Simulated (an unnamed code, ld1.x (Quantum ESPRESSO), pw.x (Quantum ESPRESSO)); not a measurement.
From atom to crystal: ultrasoft potential for Ce (Z = 58)

* Element: cerium (Ce)
* Generator: ld1.x (Quantum ESPRESSO) 7.5
* Type: ultrasoft
* Functional: PBEsol
* Relativity: scalar-relativistic
* Frozen core: [Kr] 4d10
* Valence charge: 12
* Reference configuration: 4f1 5s2 5p6 5d1 6s2 6p0
* Partial waves: 5s (bound): rcut 1.95, rcutus 2.15 bohr; 6s (bound): rcut 1.95, rcutus 2.15 bohr; 5p (bound): rcut 2.85, rcutus 3.70 bohr; 6p (bound, empty): rcut 2.85, rcutus 3.70 bohr; 5d (bound): rcut 2.15, rcutus 2.70 bohr; 5d channel at 0.8 Ry: rcut 2.15, rcutus 2.70 bohr; 4f (bound): rcut 1.50, rcutus 1.60 bohr; 4f channel at 0.05 Ry: rcut 1.50, rcutus 1.60 bohr
* Local potential: all-electron potential smoothed inside 3.40 bohr (lloc = -1)
* Core correction: a·sin(br)/r model core inside 1.90 bohr
* Augmentation charge: PSQ, inside the norm-conserving radii

Atomic tests: cutoffs needed: 45 Ry and 70 Ry (the cutoffs (Ry, on a coarse ladder) from which the occupation-weighted sum of valence levels, in a spherical-Bessel basis at the reference potential, stays within 10 and 1 mRy of its value at 400 Ry); ghost test: no extra level below or beside the all-electron valence levels (s, p, d, f tested) (spherical-Bessel basis up to 400 Ry, 20 bohr box); configuration tests: test run stopped at test 2 of 7 (negative rho).

Crystal test: sc Ce in pw.x 7.5, no spin, 11³ k-points, Fermi–Dirac smearing 0.01 Ry, cutoffs 85/680 Ry. The reference is all-electron LAPW (unnamed code) with the same functional, mesh and smearing; V0 and B0 come from Birch–Murnaghan fits to the pressures at five volumes. Errors are pseudo minus all-electron; Δ is the rms difference of the E(V) curves that follow from these fits, minima aligned, over ±6 % about the mean V0. Mesh and smearing are coarse, so the numbers serve the comparison and aren't converged zero-temperature values; the lattice is a test structure that the element need not adopt. Spin polarisation and strong correlation are left out, which matters for this element.

All-electron: a0 = 2.841 Å (V0 = 22.94 Å³/atom), B0 = 68.0 GPa.

Question: How far does the potential miss the all-electron equation of state?

Answer: mean pressure error (GPa): +2.68; a0 (Å): 2.889; a0 error (%): +1.68; B0 error (%): -2.2; Δ (meV/atom): 14.7. The largest radius (3.70 bohr) exceeds half the bond length (2.70 bohr), so the spheres overlap, which is one possible source of error among others. This is a poor potential for the solid. Atomic configuration tests: test run stopped at test 2 of 7 (negative rho).

```csv
V (Å³/atom),P all-electron (GPa),P pseudo (GPa)
22.282,2.19,4.31
22.869,0.20,3.20
23.455,-1.40,1.74
24.041,-2.68,0.15
24.628,-3.72,-1.43
```

Question: At the middle volume, how do free energy and pressure move when the wave cutoff is lowered (ecutrho held at 680 Ry)?

Answer:

```json
{"cutoff (Ry)": "38", "shift of F (meV/atom)": "+1053.8", "shift of P (GPa)": "-34.10"}
{"cutoff (Ry)": "51", "shift of F (meV/atom)": "+39.9", "shift of P (GPa)": "-1.90"}
{"cutoff (Ry)": "68", "shift of F (meV/atom)": "+14.8", "shift of P (GPa)": "-0.21"}
```

The run at the middle volume (56 k-points, 11 iterations) took about 37 s on one core of a shared host (Neoverse-V1, 32 threads, 247 GiB, load 30).
